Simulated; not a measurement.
Method: DFT PBE, scalar-relativistic, plane waves, PAW. All cells share a 420 eV cutoff and Γ-centred k meshes spaced about 0.3 Å⁻¹ or finer (0.25 for metals, 2π included). Collinear spin where magnetic atoms keep a moment.

All energies are static (0 K, no zero-point motion).

Two relaxed structures of CsLiCr₂Te₂S₃:

A. (ferromagnetic moments up to 2.1 μB) Space group R32 (No. 155), trigonal, a = 6.639 Å, c = 20.639 Å. Cs is surrounded by 6 Te at 3.84 Å, 6 S at 4.04 Å and 2 Cr at 4.16 Å; around Li lie 3 S at 2.41 Å; Cr has 3 S at 2.24 Å, 1 Te at 2.45 Å, 3 Li at 3.90 Å, 3 Cr at 4.09 Å and 1 Cs at 4.16 Å; around Te lie 1 Cr at 2.45 Å, 1 Li at 3.71 Å, 3 S at 3.81 Å and 3 Cs at 3.84 Å; S is surrounded by 2 Cr at 2.24 Å, 1 Li at 2.41 Å, 4 S at 3.67 Å, 2 Te at 3.81 Å and 2 Cs at 4.04 Å.

B. (ferromagnetic moments up to 2.0 μB) Space group Cm (No. 8), monoclinic, a = 6.843 Å, b = 10.361 Å, c = 7.978 Å, β = 111.2°. Around Cs lie 5 S at 3.58–3.92 Å, 1 Li at 4.01 Å and 6 Te at 4.15–4.36 Å; Li is surrounded by 1 S at 2.42 Å, 2 S at 2.56 Å, 2 Te at 3.02 Å, 4 Cr at 3.10–3.27 Å and 1 Cs at 4.01 Å; Cr has 3 S at 2.20–2.25 Å and 1 Te at 2.51 Å; around Te lie 1 Cr at 2.51 Å, 1 Li at 3.02 Å, 1 Te at 3.20 Å, 1 S at 3.55 Å, 1 Cr at 3.59 Å, 3 S at 3.84–3.93 Å, 2 Te at 3.95 Å, 3 Cs at 4.15–4.36 Å and 1 S at 4.26 Å; around S on a site of symmetry 1 lie 2 Cr at 2.24–2.25 Å, 1 Li at 2.56 Å, 3 S at 3.44–3.53 Å, 2 Cs at 3.76–3.92 Å, 2 Te at 3.84–3.93 Å and 1 S at 3.85 Å; 1 more site not described.

Question: Which is lower in energy, and by how much?

Answer: B is lower, by 10 meV/atom. A has space group R32 (No. 155), 29.2 Å³/atom and no gap on its mesh; B has space group Cm (No. 8), 29.3 Å³/atom and no gap. Counting S or Te atoms around Cr, Cs and Li (for each partner element, those within 1.25 times its shortest distance or 1.15 times the sum of covalent radii, where it is the nearest in units of that sum or under 1.3; a plus sign parts groups by distance over the sum of covalent radii), A has Cs 6+6, Li 3, Cr 4 and B has Cs 11, Li 5, Cr 4. Both come from trial cells of a structure search, whose lowest cell (P1, 30.4 Å³/atom) lies 41 meV/atom below the lower of the two.

The k mesh leaves some 4 meV/atom of noise in the energy of each metallic cell. Spin–orbit coupling, which can matter for Te, is left out. No Hubbard U is applied to the 3d shell of Cr. The magnetic state reached may not be the lowest. With atoms moved at random, B (by 41 meV/atom) fell into a lower structure. A had no clear such test and can be a saddle point. Some structure types and database cells were kept out of the candidates from the start, so a known form may be missing.

Wall times, where recorded: PBE cell relaxation (3 runs, 9 atoms), 3.1 to 13 min each on 1 to 16 threads; PBE phonon run, 11 min on 15 threads. They ran on Intel Xeon Platinum 8488C (Sapphire Rapids). Launch command of the longest: `dft run input.yaml --threads 1 --pin off --max-ram 2816MiB --backend cpu --events-out ev --progress --plain --runs-dir out`. Each time covers all that its run computed. The hosts were shared, and the program was a development build.
